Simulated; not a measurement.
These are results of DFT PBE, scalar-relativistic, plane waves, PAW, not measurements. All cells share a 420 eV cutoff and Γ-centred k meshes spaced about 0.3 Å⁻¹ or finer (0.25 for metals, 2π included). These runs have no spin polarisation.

These are static total energies at zero pressure.

Two forms of InCuO were relaxed alike.

A.

Space group I-4m2 (No. 119). a = 8.409 Å, b = 8.409 Å, c = 6.034 Å, α = 90.00°, β = 90.00°, γ = 90.00°
```csv
atom,site,symmetry,x,y,z
In,8i,.m.,0.7117,0.5000,0.2536
Cu,8h,..2,0.8470,0.6530,0.7500
O,8i,.m.,0.0000,0.7921,0.8679
```

B.

Space group R3m:H (No. 160). a = 3.296 Å, b = 3.296 Å, c = 15.026 Å, α = 90.00°, β = 90.00°, γ = 120.00°
```csv
atom,site,symmetry,x,y,z
In,3a,3m,0.0000,0.0000,0.1154
Cu,3a,3m,0.3333,0.6667,0.2448
O,3a,3m,0.6667,0.3333,0.0393
```

Task: Which form is favoured at zero pressure, and by what margin per atom?

Result: B is lower, by 84 meV/atom. A has space group I-4m2 (No. 119), 17.8 Å³/atom and a gap of 0.33 eV on its mesh; B has space group R3m (No. 160), 15.7 Å³/atom and no gap. Counting O atoms around Cu and In (those within 1.25 times the shortest such distance or 1.15 times the sum of covalent radii; a plus sign parts nearer from farther groups), A has In 1+2, Cu 2 and B has In 3, Cu 1. The denser one is the lower, and pressure would at first widen the difference. In A, In has 1 O at 2.28 Å, 2 O at 2.59 Å and 2 Cu at 2.96 Å; around Cu lie 2 O at 1.88 Å, 2 Cu at 2.57 Å and 2 In at 2.96 Å; O is surrounded by 2 Cu at 1.88 Å, 1 In at 2.28 Å and 2 In at 2.59 Å. In B, In has 3 O at 2.22 Å and 3 Cu at 2.72 Å; Cu is surrounded by 1 O at 1.92 Å and 3 In at 2.72 Å; O has 1 Cu at 1.92 Å and 3 In at 2.22 Å. Both come from trial cells of a structure search, whose lowest cell (Pmmn, 15.0 Å³/atom) lies 43 meV/atom below the lower of the two.

Kohn–Sham gaps at this level usually fall short of measured ones. The zero gap of R3m may come from the functional, which often closes small gaps, or the cell may be a true semimetal. No Hubbard U is applied to the 3d shell of Cu. Trial moments fell under 0.15 μB along the way in I-4m2; another start might hold them. Small gaps are read on the mesh alone, and bands can cross between its points. Cells relaxed within their symmetry can be saddle points. Some types were kept out of the candidates beforehand, so the set may lack a known form.

Cost: 4 of the runs behind this (PBE cell relaxation; inputs of 3 to 12 atoms) took 3.4 to 23 min of wall time each, on one thread of Intel Xeon at 2.5 GHz (Skylake/Cascade Lake). Launch command: `dft run input.yaml --threads 1 --pin off --max-ram 2560MiB --backend cpu --events-out ev --progress --plain --runs-dir out`. The hosts were shared, and the program was a development build.
